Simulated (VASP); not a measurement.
A run of VASP 6.6.1:

The input INCAR:

```
ALGO = Fast ; EDIFF = 1E-6
ENCUT = 520 ; GGA = PS
ISIF = 2 ; ISMEAR = -1
ISPIN = 2 ; LASPH = True
LCHARG = True ; LELF = True
LORBIT = 11 ; LREAL = Auto
LVHAR = True ; LWAVE = False
MAGMOM = 0 0 0 0 0 0 0 0 0 0 0 0 0 0 0 0 0 0 1 ; NBANDS = 56
NELM = 150 ; PREC = Accurate
SIGMA = 0.05
```

File KPOINTS:

```
k-points
0
Gamma
  2 2 1
```

Contents of POSCAR:

```
B9HN9
1.0
    7.5300000000      0.0000000000      0.0000000000
   -3.7650000000      6.5211710000      0.0000000000
    0.0000000000      0.0000000000     12.0000000000
B N H
9 9 1
Direct
   -0.0003599642     -0.0006426957      0.1007131062
   -0.0008193129      0.3328773339      0.0802670066
   -0.0008153453      0.6653931377      0.0802664947
    0.3336210065     -0.0001612202      0.0802777917
    0.3336205158      0.3328769532      0.0802677469
    0.3329821194      0.6660396502      0.0816154345
    0.6661416811     -0.0001613280      0.0802776636
    0.6663137391      0.3327034861      0.0771027935
    0.6661327901      0.6653932924      0.0802671138
    0.2244702139      0.1117825954      0.0823459514
    0.2217985785      0.4436730751      0.0817377850
    0.2217965771      0.7772216734      0.0817507298
    0.5552694767      0.1106149792      0.0773220545
    0.5552675917      0.4437462928      0.0773087668
    0.5553496566      0.7772219097      0.0817517936
    0.8872362788      0.1117830382      0.0823441528
    0.8884026591      0.4437462785      0.0773082115
    0.8872299966      0.7745356298      0.0823255320
   -0.0003970586     -0.0007098817      0.2147492710
```

Potentials or basis: VASP PAW PBE potentials, release 64 (B, N, H).

Launch:

```sh
$ cat potpaw_PBE.64/B/POTCAR potpaw_PBE.64/N/POTCAR potpaw_PBE.64/H/POTCAR > POTCAR
$ mpirun -np 1 vasp_std > vasp.out
```

Hardware: 1 thread of Intel(R) Xeon(R) 6975P-C (Granite Rapids) (shared host).

Q: How long does it take, and how much memory?

A: It took 3.8 min on 1 thread of Intel(R) Xeon(R) 6975P-C (Granite Rapids) (shared host), peak memory 0.85 GiB. Counts: scf iterations 25, k points 3.
